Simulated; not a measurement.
MnSe: computed DOS

```cif
data_structure
_symmetry_space_group_name_H-M 'F-43m'
_symmetry_Int_Tables_number 216
_cell_length_a 5.9315
_cell_length_b 5.9315
_cell_length_c 5.9315
_cell_angle_alpha 90.000
_cell_angle_beta 90.000
_cell_angle_gamma 90.000
_cell_volume 208.69
loop_
_atom_site_label
_atom_site_type_symbol
_atom_site_symmetry_multiplicity
_atom_site_Wyckoff_symbol
_atom_site_fract_x
_atom_site_fract_y
_atom_site_fract_z
_atom_site_occupancy
Mn1 Mn 4 a 0.00000 0.00000 0.00000 1
Se1 Se 4 d 0.25000 0.25000 0.75000 1
```

The runs use the primitive cell with vectors (0.000, 2.966, 2.966), (2.966, 0.000, 2.966), (2.966, 2.966, 0.000) Å, to which the k mesh refers.

The cell was built from the zincblende type and relaxed in the same program, and has space group F-43m; it needn't be a known or the stable phase.

The magnetic state is the one reached from the start moments; no search over orders was made, so it needn't be the ground state.

All numbers below come from DFT, PBE, all-electron LAPW, scalar-relativistic.

Numerical set-up: a Γ-centred 11×11×11 k mesh, Fermi–Dirac smearing of 0.05 eV, basis error target 1 meV/atom, spin-polarised from start moments Mn1 4 μB, ending with a cell moment of 4.98 μB.

States per eV and cell, averaged over 0.6 eV, from -5.8 to 3.6 eV, with energies (bin centres) from the Fermi level; empty bins are left out. The partial columns, the largest 4 alone, are projections on Löwdin-orthogonalised atomic shells (those that the program's projection atoms carry: the occupied ones and, for some elements, an empty d or f shell; other empty shells have no column), summed over atoms of an element and both spins. Weights on diffuse s and p shells depend on that basis and aren't pure angular character.

```csv
E (eV),spin-up,spin-down,Mn 3d,Se 4p,Mn 4s,Se 4s
-5.6,0.14,0.00,0.03,0.08,0.03,0.00
-5.0,1.53,0.01,0.35,0.92,0.25,0.01
-4.4,3.09,1.40,1.82,2.35,0.28,0.01
-3.8,0.24,0.60,0.19,0.59,0.04,0.01
-3.2,3.99,2.03,4.13,1.76,0.05,0.02
-2.6,1.03,0.96,0.94,0.97,0.03,0.03
-2.0,1.18,0.00,0.59,0.50,0.03,0.02
-1.4,1.14,0.00,0.45,0.61,0.02,0.01
-0.8,0.77,0.00,0.26,0.47,0.01,0.00
-0.2,0.22,0.00,0.07,0.14,0.00,0.00
0.4,0.00,2.12,1.93,0.02,0.02,0.00
1.0,0.01,2.91,2.71,0.06,0.03,0.01
1.6,0.04,2.49,2.07,0.26,0.06,0.04
2.2,0.15,0.76,0.57,0.18,0.09,0.02
2.8,0.53,0.13,0.07,0.10,0.21,0.03
3.4,0.64,0.21,0.02,0.11,0.30,0.04
```

**Question.** Which of the resolved shells contributes most within 0.3 eV of the Fermi level?

**Answer.** Mn 3d, with 77 % of all states there; Se 4p follows with 12 %.

**Question.** Where is the centre of the filled Mn 3d states between -14 eV and the top of the filled states?

**Answer.** -3.33 eV from the Fermi level.

The run behind this (2 atoms in its input) took 45 s (wall time) on one thread (processor not recorded). Command: `dft run input.yaml --threads 1 --pin off --max-ram 3072MiB --backend cpu --events-out ev --progress --plain --runs-dir out`. The program was a development build.
